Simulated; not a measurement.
Trial structures of ZrHgS3

ZrHgS3 was placed in 6 structures, borrowed from other compounds or built from prototypes, and relaxed with PBEsol and then r2SCAN+rVV10 in a plane-wave code, symmetry kept. Energies are static, from a final single point; gaps are the least over its mesh and special points. All cells are spin-unpolarised, without nuclear motion, and some may be hypothetical.

| start | ends in | volume (Å³/atom) | energy, r2SCAN+rVV10 (meV/atom) | gap, r2SCAN+rVV10 (eV) | shaken (PBEsol) |
| --- | --- | --- | --- | --- | --- |
| NaFeF3 type (No. 63) | Cmcm | 20.21 | 0 | 0.26 | not tested |
| CoNiO3 type (No. 2) | P-1 | 23.40 | 30 | 0.87 | not tested |
| NaNbO3 type (No. 161) | R-3c | 22.46 | 71 | 0.96 | not tested |
| NaNbO3 type (No. 148) | R-3 | 22.63 | 37 | 1.00 | not tested |
| BiSbTe3 type (No. 160) | R3m | 23.95 | 166 | metal | not tested |
| KVCl3 type (No. 194) | P6_3/mmc | 20.75 | 1073 | metal | not tested |

Energies count from the lowest cell; the last column tells what a randomly displaced small cell does when relaxed without symmetry, which tests only the distortions that fit it.

Of the symmetric cells the lowest is the one started from NaFeF3 type (No. 63), which ends in Cmcm (No. 63), 30 meV an atom below the next (CoNiO3 type (No. 2)). Other structures, not tried here, could lie lower.

The cells in order of energy (the first three):
- NaFeF3 type (No. 63): Cmcm, 20.21 Å³ an atom. Zr is surrounded by 8 S at 2.64–2.75 Å; Hg is surrounded by 6 S at 2.42–3.00 Å; S is surrounded by 2 Hg at 2.42 Å and 2 Zr at 2.71 Å; S is surrounded by 3 Zr at 2.64–2.75 Å and 2 Hg at 3.00 Å.
- CoNiO3 type (No. 2): P-1, 23.40 Å³ an atom. Zr is surrounded by 6 S at 2.51–2.63 Å; Hg is surrounded by 4 S at 2.49–2.70 Å; S is surrounded by 1 Hg at 2.49 Å and 2 Zr at 2.52–2.55 Å; S is surrounded by 2 Hg at 2.56–2.70 Å and 2 Zr at 2.63 Å; S is surrounded by 1 Hg at 2.50 Å and 2 Zr at 2.51–2.55 Å.
- NaNbO3 type (No. 148): R-3, 22.63 Å³ an atom. Zr has 6 S at 2.54–2.59 Å; Hg has 3 S at 2.48 Å; S has 1 Hg at 2.48 Å and 2 Zr at 2.54–2.59 Å.

The lowest symmetric cell:
```
CELL_PARAMETERS angstrom
1.82227 -6.89361 0.00000
1.82227 6.89361 0.00000
0.00000 0.00000 8.04435
ATOMIC_POSITIONS crystal
Zr 0.25642 0.74358 0.75000
Zr 0.74358 0.25642 0.25000
Hg 0.00000 0.00000 0.00000
Hg 0.00000 0.00000 0.50000
S 0.90207 0.09793 0.75000
S 0.09793 0.90207 0.25000
S 0.33158 0.66842 0.06644
S 0.66842 0.33158 0.93356
S 0.33158 0.66842 0.43356
S 0.66842 0.33158 0.56644
```

Spin-orbit coupling is left out; in compounds of Pb, Bi, Tl or Hg it can lower a gap by up to about 1 eV, split its edges or invert the bands.

Wall time of the runs with 5 to 10 atoms in the input: r2SCAN+rVV10 single point (6 runs), 22 s to 1.7 min each; PBEsol relaxation (6 runs), 49 s to 4 min each; r2SCAN+rVV10 relaxation (6 runs), 53 s to 8.7 min each. They ran on 2 to 4 threads of various Arm Neoverse and Intel Xeon processors. Launch command of the longest: `dft run input.yaml --threads 2 --pin off --max-ram 2211MiB --backend cpu --events-out ev --progress --plain --runs-dir out`. Each time covers all that its run computed. The hosts were shared, so the times are rough. The program was a development build.
